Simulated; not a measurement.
# Charge transition levels of As started on an O site next to an O vacancy in bixbyite In2O3 (first site at 0.610, 0.345, 0.382 in fractions of the cell)

Supercell of 79 atoms (a = 10.161 Å, b = 10.161 Å, c = 10.161 Å, α = 90.00°, β = 90.00°, γ = 90.00°), the single k point (¼, ¼, ¼) without its symmetry partners, the program with PAW and plane waves, without spin–orbit coupling. Each charge state was relaxed with PBEsol; other functionals are single points on PBEsol atoms; where several starts ran, each row takes the lowest. The valence top and gap of the host come from its small cell on a dense mesh, with the band extrema sought between the mesh points, lined up by the mean potential. Energies hold the monopole and alignment terms (assumed dielectric constant 9) and put the Fermi level at the host's valence top.

PBEsol (host gap 1.04 eV):

| charge | energy less that of q = +2 (eV) | moment (μB) | nearest atoms to the placed atom or the middle of the vacant sites (Å) |
| --- | --- | --- | --- |
| +2* | 0.000 | 1.0 | In 2.39, In 2.45, In 2.56, In 2.65, O 2.75, O 3.08 |
| +1* | 0.635 | 0.0 | In 2.36, In 2.45, In 2.51, In 2.55, O 2.96, O 3.04 |
| 0* | 2.640 | 0.9 | In 2.36, In 2.44, In 2.51, In 2.55, O 2.96, O 3.05 |
| −1* | 4.981 | 0.0 | In 2.37, In 2.44, In 2.50, In 2.54, O 2.97, O 3.05 |

Where do the PBEsol transition levels lie? A level (q/q′) is [E(q′) − E(q)]/(q − q′).

Among the charges computed, from the valence top: (+2/+1) at 0.64 eV (with a starred state); (+1/0) at 2.00 eV (with a starred state), above the gap; (0/−1) at 2.34 eV (with a starred state), above the gap.

With a host gap of 2.59 eV, estimate where HSE06 puts the levels of the charges +2, +1.

Among the charges computed, from the valence top: (+2/+1) at 1.44 eV.

HSE06 (host gap 2.59 eV):

```tsv
charge	energy less that of q = +2 (eV)	moment (μB)	nearest atoms to the placed atom or the middle of the vacant sites (Å)
+2	0.000	1.0	In 2.39, In 2.45, In 2.56, In 2.65, O 2.75, O 3.08
+1	1.436	0 (no spin)	In 2.36, In 2.45, In 2.51, In 2.55, O 2.96, O 3.04
```

By HSE06 the formation energies against the elements at the valence top are 4.40 eV (q = +2), 5.85 eV (q = +1). Which of these states is stable with the Fermi level 1.29 eV above the valence top?

E(q) + q·E_F gives 6.98 eV (q = +2), 7.14 eV (q = +1), so q = +2 (charges beyond the list could lie lower).

* the charge sits partly or wholly in a band of the host, so this cell can't place a level with this state, and a match or miss with it says little.

A level within a few tenths of an eV of an edge may be shallow, or near the edge only because that functional's gap is too small. A cell of this size at one k point can't place a shallow carrier.

Semilocal functionals tend to spread a hole or an electron that a hybrid traps, and a hybrid on PBEsol atoms lacks the distortion that traps it.

Each state relaxed from few starts and may have missed a lower structure; the structure can change with the charge, also beyond the atoms listed.

By PBEsol the host's top filled band at this k point lies 0.03 eV below the valence top and its lowest empty band 1.07 eV above the conduction edge. A charge in those bands shifts the levels by as much, and the point-charge term doesn't apply to it.

A level outside the gap means that one of its two charge states isn't stable for a Fermi level in the gap, in this cell.

In HSE06 the (+2/+1) level lies near mid-gap, so this complex is a deep centre rather than a source of shallow holes. Electron counting suggests why: arsenic in its −3 state on an oxide site, beside an oxygen vacancy emptied of its two electrons, gives a net charge of +1 with a filled As 4p shell. Going to +2 then probably removes an electron from As 4p states, which lie above the O 2p valence band because arsenic is much less electronegative than oxygen. The relaxation fits this picture: from +2 to +1 the listed In neighbours move closer or stay put, while the nearest O recedes from 2.75 to 2.96 Å, as expected around a more negative arsenic.

Of the two charges treated with HSE06, +1 is the lower in n-type material, where the Fermi level is near the conduction edge. That would make the complex a compensator of holes, not an acceptor. Whether arsenic and the vacancy actually bind can't be judged without the energies of the separate defects.

Wall time of the runs, where recorded: PBEsol single point (5 runs), 1.6 to 18 s each on 7 to 8 threads, plus one NVIDIA GB300 GPU for 4 of the runs; PBEsol relaxation (4 runs, 79 atoms), 8 to 11 s each on one NVIDIA GB200 GPU, with 8 threads; HSE06 single point (7 runs), 3.9 s to 9.6 min each on 7 to 8 threads, plus one NVIDIA GB200 or GB300 GPU for 6 of the runs. They ran on 7 to 8 threads of Arm Neoverse V2, plus one NVIDIA GB200 or GB300 GPU for 14 of the runs. Each time covers all that its run computed. The machines were shared with other jobs. The program was a development build.
